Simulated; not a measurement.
Computed with DFT PBE, scalar-relativistic, plane waves, PAW. Settings of the last relaxation (3-atom cell): 420 eV, 12×12×8 k points, Gaussian smearing of 0.10 eV, no spin polarisation.

Formation energies are uncorrected and count from the elements' standard states at the same level.

Question: Propose a candidate for a trigonal metal that holds In and 1 more element, with a formation energy near −0.13 eV/atom and about 24 Å³ per atom, in a cell of 3 atoms.

Answer: In₂Au, space group P-3m1 (No. 164). In has 3 Au at 2.87 Å, 3 In at 3.25 Å and 6 In at 3.63 Å; Au is surrounded by 6 In at 2.87 Å and 6 Au at 3.63 Å.

Space group P-3m1 (No. 164). a = 3.633 Å, b = 3.633 Å, c = 6.399 Å, α = 90.00°, β = 90.00°, γ = 120.00°
```tsv
atom	site	symmetry	x	y	z
In	2d	3m.	0.3333	0.6667	0.3056
Au	1a	-3m.	0.0000	0.0000	0.0000
```

| Item | Value |
| --- | --- |
| Volume per atom | 24.38 Å³ |
| Density | 9.69 g/cm³ |
| Energy over the elements | −0.13 eV/atom |
| Gap on the 12×12×8 mesh of the 3-atom cell | 0 eV (a metal) |

The structure comes from a generated guess, relaxed at this level; another structure or a mixture of phases may lie lower. The answer needn't be unique; the calculation gave this one.

These runs have no spin–orbit coupling, which can matter for Au. A structure relaxed within its symmetry needn't be a true minimum.

Wall time of the runs with 3 atoms in the input, where recorded: PBE single point, 1.3 s; PBE cell relaxation (2 runs), 20 to 38 s each. They ran on one thread of Intel Xeon Platinum 8559C (Emerald Rapids). Each time covers all that its run computed. The hosts were shared, and the program was a development build.
